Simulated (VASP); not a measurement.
# ZrS₂ (distorted 1T (CdI2) bulk): a PBEsol single-point calculation in VASP

INCAR

```
NELM = 120
ISIF = 2
GGA = PS
NSW = 0
PREC = Accurate
LREAL = .FALSE.
ISMEAR = -1
LASPH = .TRUE.
IBRION = -1
SIGMA = 0.02
ENCUT = 520
LWAVE = .FALSE.
NBANDS = 19
EDIFF = 1E-7
LCHARG = .FALSE.
```

KPOINTS

```
KPOINTS created by Atomic Simulation Environment
0
Gamma
6 6 4
0 0 0
```

POSCAR

```
Zr S
 1.0000000000000000
     3.6802000000000001    0.0063000000000000   -0.0321000000000000
    -1.8347000000000000    3.1953999999999998   -0.0302000000000000
    -0.0512000000000000   -0.0851000000000000    5.7398999999999996
 Zr  S
   1   2
Cartesian
  1.9254002900000002  2.7212840300000001  5.3286953900000000
  0.1691249300000000  2.1134758000000002  1.4421499799999999
  2.0153572200000003  1.0289797899999999  4.4962150699999999
```

VASP ran with the recommended PBE PAW datasets (24 valence electrons in the cell).

Command

```
mpirun -np 1 vasp_std
```

From OUTCAR

```
k-points           NKPTS =     76   k-points in BZ     NKDIM =     76   number of bands    NBANDS=     19

   NELECT =      24.0000    total number of electrons

   dimension x,y,z NGX =    28 NGY =   28 NGZ =   48
   dimension x,y,z NGXF=    56 NGYF=   56 NGZF=   96

  energy-cutoff  :      520.00
  volume of cell :       67.55
      direct lattice vectors                 reciprocal lattice vectors
     3.680200000  0.006300000 -0.032100000     0.271498719  0.155930918  0.004733611
    -1.834700000  3.195400000 -0.030200000    -0.000494915  0.312709476  0.004631829
    -0.051200000 -0.085100000  5.739900000     0.001515734  0.002517328  0.174269905

 k-points in reciprocal lattice and weights: KPOINTS created by Atomic Simulation Env
   0.00000000  0.00000000  0.00000000       0.007
   0.16666667 -0.00000000  0.00000000       0.014
   0.33333333 -0.00000000  0.00000000       0.014
   0.50000000 -0.00000000  0.00000000       0.007
  -0.00000000  0.16666667  0.00000000       0.014
   0.16666667  0.16666667  0.00000000       0.014
   0.33333333  0.16666667  0.00000000       0.014
   0.50000000  0.16666667  0.00000000       0.014
   ...

 E-fermi :   5.3073

 k-point     1 :       0.0000    0.0000    0.0000
  band No.  band energies     occupation
      1     -43.8438      2.00000
      2     -22.7705      2.00000
      3     -21.8205      2.00000
      4     -21.7721      2.00000
      5      -8.6184      2.00000
      6      -6.2002      2.00000
      7      -0.2929      2.00000
      8       0.1803      2.00000
      9       0.7513      2.00000
     10       3.6511      2.00000
     11       4.4075      2.00000
     12       5.2454      1.91317
     13       6.4110      0.00000
     14       7.3862      0.00000
     15       8.0319      0.00000
     16       9.0246      0.00000
     17      10.1650      0.00000
     18      11.3666      0.00000
     19      12.0954      0.00000

 k-point     2 :       0.1667   -0.0000    0.0000
  band No.  band energies     occupation
      1     -43.8385      2.00000
      2     -22.7968      2.00000
      3     -21.8364      2.00000
      4     -21.8119      2.00000
      5      -8.4012      2.00000
      6      -6.1680      2.00000
      7      -0.2749      2.00000
      8       0.1821      2.00000
      9       0.8555      2.00000
     10       3.3400      2.00000
     11       3.9848      2.00000
     12       5.0731      1.99998
     13       6.0501      0.00000
     14       7.5038      0.00000
     15       8.4278      0.00000
     16       9.3520      0.00000
     17      10.4917      0.00000
     18      11.7934      0.00000
     19      12.7506      0.00000

 k-point     3 :       0.3333   -0.0000    0.0000
  band No.  band energies     occupation
      1     -43.8278      2.00000
      2     -22.8547      2.00000
      3     -21.9488      2.00000
      4     -21.8008      2.00000
      5      -8.0045      2.00000
      6      -6.0369      2.00000
      7      -0.5949      2.00000
      8       0.6071      2.00000
      9       1.2081      2.00000
     10       2.4980      2.00000
     11       3.3738      2.00000
     12       4.5692      2.00000
     13       6.4688      0.00000
     14       7.6388      0.00000
     15       8.3527      0.00000
     16      10.0513      0.00000
     17      10.3249      0.00000
     18      12.2272      0.00000
     19      12.9780      0.00000

 k-point     4 :       0.5000   -0.0000    0.0000
  band No.  band energies     occupation
      1     -43.8224      2.00000
      2     -22.8864      2.00000
      3     -22.0013      2.00000
      4     -21.7939      2.00000
      5      -7.8395      2.00000
      6      -5.9123      2.00000
      7      -0.7838      2.00000
      8       0.7237      2.00000
      9       1.5831      2.00000
     10       2.1345      2.00000
     11       3.1135      2.00000
     12       4.3749      2.00000
     13       6.9757      0.00000
     14       7.7081      0.00000
     15       8.0766      0.00000
     16       9.3871      0.00000
     17      10.6384      0.00000
     18      11.7439      0.00000
     19      12.2664      0.00000

 k-point     5 :      -0.0000    0.1667    0.0000
  band No.  band energies     occupation
      1     -43.8374      2.00000
      2     -22.8477      2.00000
      3     -21.8300      2.00000
      4     -21.7914      2.00000
      5      -8.3088      2.00000
      6      -6.1848      2.00000
      7      -0.1180      2.00000
      8       0.4746      2.00000
      9       0.8996      2.00000
     10       3.2710      2.00000
     11       4.1363      2.00000
     12       4.4994      2.00000
     13       5.9889      0.00000
     14       7.2388      0.00000
     15       8.1221      0.00000
     16       9.4293      0.00000
     17      10.3780      0.00000
     18      11.6587      0.00000
     19      12.9078      0.00000

 k-point     6 :       0.1667    0.1667    0.0000
  band No.  band energies     occupation
      1     -43.8291      2.00000
      2     -22.9090      2.00000
      3     -21.8662      2.00000
      4     -21.8202      2.00000
      5      -7.9798      2.00000
      6      -6.1029      2.00000
      7      -0.0095      2.00000
      8       0.3784      2.00000
      9       1.4121      2.00000
     10       2.6365      2.00000
     11       3.7907      2.00000
     12       4.0552      2.00000
     13       5.9102      0.00000
     14       7.2625      0.00000
     15       8.2371      0.00000
     16       9.5085      0.00000
     17      10.0723      0.00000
     18      12.6814      0.00000
     19      13.4849      0.00000

 k-point     7 :       0.3333    0.1667    0.0000
  band No.  band energies     occupation
      1     -43.8214      2.00000
      2     -22.9339      2.00000
      3     -21.9673      2.00000
      4     -21.8056      2.00000
      5      -7.7326      2.00000
      6      -5.9224      2.00000
      7      -0.3402      2.00000
      8       0.4811      2.00000
      9       1.6650      2.00000
     10       2.3400      2.00000
     11       3.3013      2.00000
     12       3.7704      2.00000
     13       6.5395      0.00000
     14       7.2551      0.00000
     15       8.3767      0.00000
     16       9.0676      0.00000
     17      10.1340      0.00000
     18      12.2072      0.00000
     19      13.7819      0.00000

 k-point     8 :       0.5000    0.1667    0.0000
  band No.  band energies     occupation
      1     -43.8219      2.00000
      2     -22.8930      2.00000
      3     -22.0045      2.00000
      4     -21.7977      2.00000
      5      -7.7602      2.00000
      6      -5.9137      2.00000
      7      -0.5824      2.00000
      8       0.6140      2.00000
      9       1.2670      2.00000
     10       2.1793      2.00000
     11       3.3959      2.00000
     12       4.0485      2.00000
     13       6.7105      0.00000
     14       7.6856      0.00000
     15       8.0961      0.00000
     16      10.0686      0.00000
     17      10.6031      0.00000
     18      12.0288      0.00000
     19      12.9792      0.00000

 k-point     9 :      -0.3333    0.1667    0.0000
  band No.  band energies     occupation
      1     -43.8302      2.00000
      2     -22.8320      2.00000
      3     -21.9396      2.00000
      4     -21.7996      2.00000
      5      -8.0506      2.00000
      6      -6.0763      2.00000
      7      -0.4990      2.00000
      8       0.3603      2.00000
      9       0.9271      2.00000
     10       2.9127      2.00000
     11       3.4301      2.00000
     12       4.6522      2.00000
     13       6.5511      0.00000
     14       7.6688      0.00000
     15       8.3095      0.00000
     16      10.0712      0.00000
     17      11.0040      0.00000
     18      11.8731      0.00000
     19      13.1485      0.00000

 k-point    10 :      -0.1667    0.1667   -0.0000
  band No.  band energies     occupation
      1     -43.8380      2.00000
      2     -22.8117      2.00000
      3     -21.8494      2.00000
      4     -21.7954      2.00000
      5      -8.3491      2.00000
      6      -6.1700      2.00000
      7      -0.1338      2.00000
      8       0.0111      2.00000
      9       0.9460      2.00000
     10       3.3352      2.00000
     11       3.9591      2.00000
     12       5.1214      1.99982
     13       5.9888      0.00000
     14       7.4558      0.00000
     15       8.6136      0.00000
     16       8.9562      0.00000
     17      10.5759      0.00000
     18      11.6667      0.00000
     19      12.7593      0.00000

 ...

  Total       -0.0211044     26.2543818      2.9963200     -2.3705479     12.3693376      0.2132939
  in kB       -0.5005904    622.7467421     71.0718902    -56.2287463    293.3972995      5.0592722
  external PRESSURE =     231.1060140 kB  Pullay stress =       0.0000000 kB

 POSITION                                       TOTAL-FORCE (eV/Angst)
 -----------------------------------------------------------------------------------
      1.92540      2.72128      5.32870        -0.202115     14.208821     11.095302
      0.16912      2.11348      1.44215         0.126059      0.207729     -2.161501
      2.01536      1.02898      4.49622         0.076055    -14.416550     -8.933801
 -----------------------------------------------------------------------------------
    total drift:                               -0.000065     -0.000070     -0.000112

  FREE ENERGIE OF THE ION-ELECTRON SYSTEM (eV)
  ---------------------------------------------------
  free  energy   TOTEN  =       -18.2883330555 eV

  energy  without entropy=      -18.2882228879  energy(sigma->0) =      -18.28827797
```

```json
{
 "gap between bands v and c on the k mesh": "0.14 eV",
 "least direct gap on the k mesh": "0.83 eV",
 "pressure": "23.1 GPa",
 "largest force": "18.03 eV/Å"
}
```

Band v is the last that the valence electrons fill when counted band by band, and c is the next.

The run took about 37 s on one core of a shared host (Intel Xeon 6975P-C) and held 0.23 GiB at most.
